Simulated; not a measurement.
## 17O NMR of the central transition in Na2ZnH8S2O12

Cell: a refined structure from the COD whose atoms were relaxed with PBE, the cell held.

Space group P2_1/c (No. 14); a = 5.5075, b = 8.2127, c = 11.0559 Å, β = 99.96°.

```
site  Wyckoff  site symmetry       x       y       z
  Na       4e              1  0.1212  0.0761  0.3633
  Zn       2a             -1  0.0000  0.0000  0.0000
  H7       4e              1  0.7661  0.9459  0.1821
 H11       4e              1  0.7807  0.1382  0.1577
 H15       4e              1  0.3300  0.8005  0.1366
 H19       4e              1  0.2377  0.7227  0.0096
   S       4e              1  0.3850  0.2888  0.1381
 O27       4e              1  0.3658  0.2764  0.2726
 O31       4e              1  0.2210  0.4188  0.0792
 O35       4e              1  0.3268  0.1285  0.0765
 O39       4e              1  0.6508  0.3270  0.1315
 O43       4e              1  0.8790  0.0357  0.1661
 O47       4e              1  0.1769  0.7822  0.0763
```

One atom of each set is listed.

All values are calculated (DFT, r2SCAN, plane waves and PAW, scalar-relativistic, 500 eV cutoff, Γ-centred 4×3×2 k-points, Fermi–Dirac smearing 0.02 eV), not measured.

17O has I = 5/2 and Q = -25.58 mb (Pyykkö 2018); at 21.1 T its Larmor frequency is ν₀ = 121.8 MHz. Only the quadrupole interaction is simulated: positions count from each site's isotropic chemical shift, and J coupling is left out, as are shift anisotropy and dipolar coupling, which fast spinning averages.

(1) What does the 17O spectrum (fast magic-angle spinning) show for each site?

Answers

(1) 

```
site                                             first shell  C_Q (MHz)     η  P_Q (MHz)  δ_QIS (ppm)  breadth (kHz)
 O27  1 S at 1.51 Å; also 2 H at 1.69–1.81 Å, 1 Na at 2.45 Å      -8.72  0.00       8.72        -30.7           8.03
 O31                 1 S at 1.48 Å; also 2 Na at 2.35–2.46 Å      -8.41  0.06       8.42        -28.6           7.61
 O35               1 S at 1.49 Å, 1 Zn at 2.13 Å, angle 136°      -8.95  0.11       8.97        -32.5           8.76
 O39  1 S at 1.51 Å; also 2 H at 1.71–1.82 Å, 1 Na at 2.40 Å      -8.69  0.08       8.70        -30.6           8.20
 O43      2 H at 1.00 Å, 1 Zn at 2.08 Å; also 1 Na at 2.37 Å       6.88  0.88       7.72        -24.1           6.57
 O47      2 H at 0.99 Å, 1 Zn at 2.14 Å; also 1 Na at 2.53 Å       7.82  0.72       8.47        -29.0           8.10
```

δ_QIS = −(ν_Q²/30ν₀²)[I(I+1) − 3/4](1 + η²/3) × 10⁶ ppm with ν_Q = 3|C_Q|/[2I(2I−1)]; it falls as 1/B₀² in ppm, and the breadth as 1/B₀ in kHz.

At O27, O31 and O39 V_zz points along its bond to S (within 2°) in each case. At O35 V_zz points along the shorter of its two bonds, to S (within 4°).

The largest force is 0.7 eV/Å, so the atoms aren't at the calculated equilibrium and relaxing them would move these values. The entry's hydrogen positions were far off; the other atoms hardly move on relaxation.

Run time: the run behind this (50 atoms in its input) took 3.8 min of wall time on one thread of Arm Neoverse V2. Command: `dft run input.yaml --threads 1 --pin off --max-ram 3072MiB --backend cpu --events-out ev --progress --plain --runs-dir out`. The host was shared, so the time is rough. The program was a development build.
